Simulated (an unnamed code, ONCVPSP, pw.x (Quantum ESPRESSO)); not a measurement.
# pw.x on sc Ta: one setting changed

Potential: optimised norm-conserving Vanderbilt (ONCV), ONCVPSP 4.0.1, PBE; core [Kr] 4d10 4f14, reference 5s2 5p6 5d3 6s2; waves: 5s+6s: rc 1.60 bohr, ncon 4, nbas 8, qcut 6.9 1/bohr, 2 projectors; 5p: rc 1.60 bohr, ncon 4, nbas 7, qcut 8.2 1/bohr, 2 projectors, debl 0.9 Ha; 5d: rc 2.00 bohr, ncon 4, nbas 8, qcut 5.6 1/bohr, 2 projectors, debl 4 Ha; f scattering state at 0.15 Ha: rc 1.80 bohr, ncon 4, nbas 7, qcut 6.7 1/bohr, 1 projector; local part: polynomial inside 1.40 bohr (lpopt 5, dvloc0 1 Ha); core correction: Teter function, fcfact 4.5, rcfact 1.04. In the p channel the program set the typed energies aside and used -1.448, 0.250 Ha.

The reference run (k-mesh 12³, cutoffs 70/280 Ry, Fermi–Dirac 0.01 Ry, mixing_beta 0.4, conv_thr 1e-9, no spin) gives 1.91 GPa at 20.376 Å³/atom, where all-electron LAPW gives 1.79 GPa. This run, with its own iteration cap, changes input_dft to sla+noc, a wrong or extreme entry chosen on purpose.

```
&control
  calculation='scf', prefix='x', pseudo_dir='./', outdir='./tmp', tstress=.true., disk_io='none'
/
&system
  ibrav=0, nat=1, ntyp=1, ecutwfc=70, ecutrho=280, nbnd=14,
  occupations='smearing', smearing='fd', degauss=0.01, input_dft='sla+noc'
/
&electrons
  conv_thr=1e-09, mixing_beta=0.4, electron_maxstep=70
/
ATOMIC_SPECIES
Ta 1.0 Ta.UPF
CELL_PARAMETERS angstrom
  2.73132247 0.00000000 0.00000000
  0.00000000 2.73132247 0.00000000
  0.00000000 0.00000000 2.73132247
ATOMIC_POSITIONS crystal
Ta 0.0000 0.0000 0.0000
K_POINTS automatic
12 12 12 0 0 0
```

```bash
pw.x < Ta.scf.in > Ta.scf.out
```

How does the run end?

It converges in 9 iterations; the free energy moves by +29.39 eV/atom and the pressure by +1.06 GPa. The functional is no longer that of the file, so the result is not meaningful.

```
Exchange-correlation= SLA+NOC
     Message from routine setup:
     using ibrav=0 with symmetry is DISCOURAGED, use correct ibrav instead
     lattice parameter (alat)  =       5.1615  a.u.
     unit-cell volume          =     137.5041 (a.u.)^3
     number of electrons       =        13.00
     number of Kohn-Sham states=           14
     kinetic-energy cutoff     =      70.0000  Ry
     charge density cutoff     =     280.0000  Ry
     scf convergence threshold =      1.0E-09
     Exchange-correlation= SLA+NOC
     number of k points=    84  Fermi-Dirac smearing, width (Ry)=  0.0100
     iteration #  1     ecut=    70.00 Ry     beta= 0.40
     total energy              =    -119.74516071 Ry
     estimated scf accuracy    <       0.02727732 Ry
     iteration #  2     ecut=    70.00 Ry     beta= 0.40
     total energy              =    -119.74509270 Ry
     estimated scf accuracy    <       0.00469085 Ry
     iteration #  3     ecut=    70.00 Ry     beta= 0.40
     total energy              =    -119.74567897 Ry
     estimated scf accuracy    <       0.00035256 Ry
     iteration #  4     ecut=    70.00 Ry     beta= 0.40
     c_bands:  1 eigenvalues not converged
     total energy              =    -119.74572671 Ry
     estimated scf accuracy    <       0.00000342 Ry
     iteration #  5     ecut=    70.00 Ry     beta= 0.40
     c_bands:  1 eigenvalues not converged
     total energy              =    -119.74573068 Ry
     estimated scf accuracy    <       0.00000113 Ry
     iteration #  6     ecut=    70.00 Ry     beta= 0.40
     total energy              =    -119.74573094 Ry
     estimated scf accuracy    <       0.00000021 Ry
     iteration #  7     ecut=    70.00 Ry     beta= 0.40
     total energy              =    -119.74573099 Ry
     estimated scf accuracy    <       0.00000005 Ry
     iteration #  8     ecut=    70.00 Ry     beta= 0.40
     total energy              =    -119.74573100 Ry
     estimated scf accuracy    <          2.6E-09 Ry
     iteration #  9     ecut=    70.00 Ry     beta= 0.40
     the Fermi energy is    17.4293 ev
!    total energy              =    -119.74573100 Ry
     estimated scf accuracy    <          1.2E-10 Ry
     smearing contrib. (-TS)   =      -0.00368582 Ry
     The total energy is F=E-TS. E is the sum of the following terms:
     one-electron contribution =     -26.30651763 Ry
     hartree contribution      =      17.23856495 Ry
     xc contribution           =     -17.77323296 Ry
     ewald contribution        =     -92.90085955 Ry
     convergence has been achieved in   9 iterations
          total   stress  (Ry/bohr**3)                   (kbar)     P=       29.73
     Message from routine punch:
     Nothing written, as per user request (disk_io='none')
```

The run took about 13 s on one core of a shared host (AMD EPYC 9R14, 96 threads, 370 GiB, load 24).

Quantum ESPRESSO was version 7.5.
